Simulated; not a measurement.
**Structures of Si₂SnGe: which is lowest?**

Plane-wave DFT with scalar-relativistic PAW potentials, cutoff 420 eV, Γ-centred meshes chosen by cell and gap, Gaussian smearing with energies taken to zero width. Every cell was relaxed (cell and atoms) in a run of its own, within the symmetry of its start. Functional: PBE.

Relaxed structures (starts from databases or built by putting these elements on another compound's sites):
A. R3m, 4 atoms in the computed cell, a = 4.129 Å, c = 20.287 Å; sites (symmetry × multiplicity) Si 3m × 3 + 3m × 3, Sn 3m × 3, Ge 3m × 3; start: built
B. P-4m2, 4 atoms in the computed cell, a = 4.121 Å, c = 5.859 Å; sites (symmetry × multiplicity) Si 2mm. × 2, Sn -4m2 × 1, Ge -4m2 × 1; start: built

Q: Rank them by energy. Could pressure change the order?

A:
| structure | group | E − E(lowest) (meV/atom) | V (Å³/atom) | gap on mesh (eV) |
| --- | --- | --- | --- | --- |
| B | P-4m2 | 0.0 | 24.88 | 0.10 |
| A | R3m | 7.3 | 24.96 | 0.00 |

B is lowest, 7 meV/atom under A. The lowest is also the densest of these, so pressure wouldn't bring one of the others in at first order. Other structures may lie lower than all of these, and vibrations aren't counted.

Of two timed runs behind this (PBE cell relaxation; inputs of 4 atoms), the shorter took 40 s of wall time and the longer 98 s, on 2 threads of virtual AMD Turin (Zen 5). Launch command: `dft run input.yaml --threads 2 --pin off --max-ram 6144MiB --backend cpu --events-out ev --progress --plain --runs-dir out`. The hosts were shared, so the times are rough. The program was a development build.
